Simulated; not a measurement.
# ScB2 (AlB2 type): exact exchange against the cheap answer

One table from this session's results is given with a row withheld; the runs are named, their logs left out.

Program: an electronic-structure code. Level of theory: DFT at several levels, plane waves, PAW. These are calculated values, not measurements.

3 further runs of the same task are left out: 3 set aside as unsound or not needed. Runs told in other sessions of the task aren't counted.

## The structure to begin with

It takes space group P6/mmm (No. 191, hexagonal). Conventional cell: a = 3.146 Å, b = 3.146 Å, c = 3.529 Å, α = 90.00°, β = 90.00°, γ = 120.00°. Sc (site symmetry 6/mmm) is surrounded by 12 B at 2.53 Å. Around B (site symmetry -6m2) lie 3 B at 1.82 Å and 6 Sc at 2.53 Å.

Structure file:

```xyz
3
Lattice="3.1460 0.0000 0.0000 -1.5730 2.7245 0.0000 0.0000 0.0000 3.5290" Properties=species:S:1:pos:R:3 pbc="T T T"
Sc    0.0000    0.0000    0.0000
B     0.0000    1.8163    1.7645
B     1.5730    0.9082    1.7645
```

An earlier run on this cell at PBE gave -0.79 GPa at 10.083 Å³/atom (8×8×8 mesh), a metal on this mesh.

The cell stays fixed from here on.

Levels to run, all on a 6×6×6 mesh: PBE; HSE06 form (screening 0.4 Å⁻¹); r²SCANh; PBE0 form (fraction 0.05). Hardware: 4 threads of Arm Neoverse V1, shared host.

Set-up of the first run:

File input.yaml:

```yaml
crystal:
  lattice:
    - [3.1459761003, 0.0, 0.0]
    - [-1.5729880501, 2.7244952226, 0.0]
    - [0.0, 0.0, 3.5290054014]
  atoms:
    - { symbol: Sc, position: [0.0, 0.0, 0.0] }
    - { symbol: B, position: [0.3333333333, 0.6666666667, 0.5] }
    - { symbol: B, position: [0.6666666667, 0.3333333333, 0.5] }
basis:
  ecutwfc: 420
  ecutrho_ratio: 4
kpoints:
  mp_grid: { grid: [6, 6, 6] }
hamiltonian:
  xc: pbe
scf:
  occupations: { method: gaussian, width: 0.05 }
output:
  forces: true
  stress: true
  eigenvalues: true
  populations: true
  write_density: true
  write_potential: true
  elf: true
  volumetric_format: npy
```

Command:

```console
> dft run input.yaml --threads 4 --pin off --max-ram 8192MiB --backend cpu --events-out ev --progress --plain --runs-dir out
```

Steps of the session up to this table: PBE; HSE06 form (screening 0.4 Å⁻¹); r²SCANh; PBE0 form (fraction 0.05).

One of the session's tables, all rows but one given; the rest of the session is left out.

It belongs to the step «The sweep». 

| level | pressure (GPa) |
| --- | --- |
| PBE | -0.9 |
| HSE06 form (screening 0.4 Å⁻¹) | ? |
| r²SCANh | -1.1 |
| PBE0 form (fraction 0.05) | -1.3 |

**Question.** Estimate the row for HSE06 form (screening 0.4 Å⁻¹).

The run gave: pressure (GPa): -1.8. In the column «pressure (GPa)» it is the lowest.

Every hybrid shown leaves the cell metallic on this mesh. «metal» means no gap on the mesh; bands that overlap can still move apart without opening one. The cutoffs differ: 500 eV for r²SCANh, 420 eV otherwise. Gaps are over this coarse mesh alone, and total energies of different levels can't be compared. The program warned that the SCF threshold is loose for the stress of this hybrid run. For a metal under a hybrid functional this mesh is coarse.

Caveats from the session: Warnings in the runs' records: filled band counts differ across k points, stress scf threshold loose, stress exchange threshold loose.

Timing: 5 timed runs behind this (inputs of 3 atoms) took 0.48 to 24 s of wall time each (median 9.9 s), on 4 threads of Arm Neoverse V1. For example: PBE single point, 0.48 s; PBE fixed-volume relaxation, 2 s; r2SCANh single point, 24 s. Each time covers all that its run computed. The machines were shared with other jobs. The program was a development build.
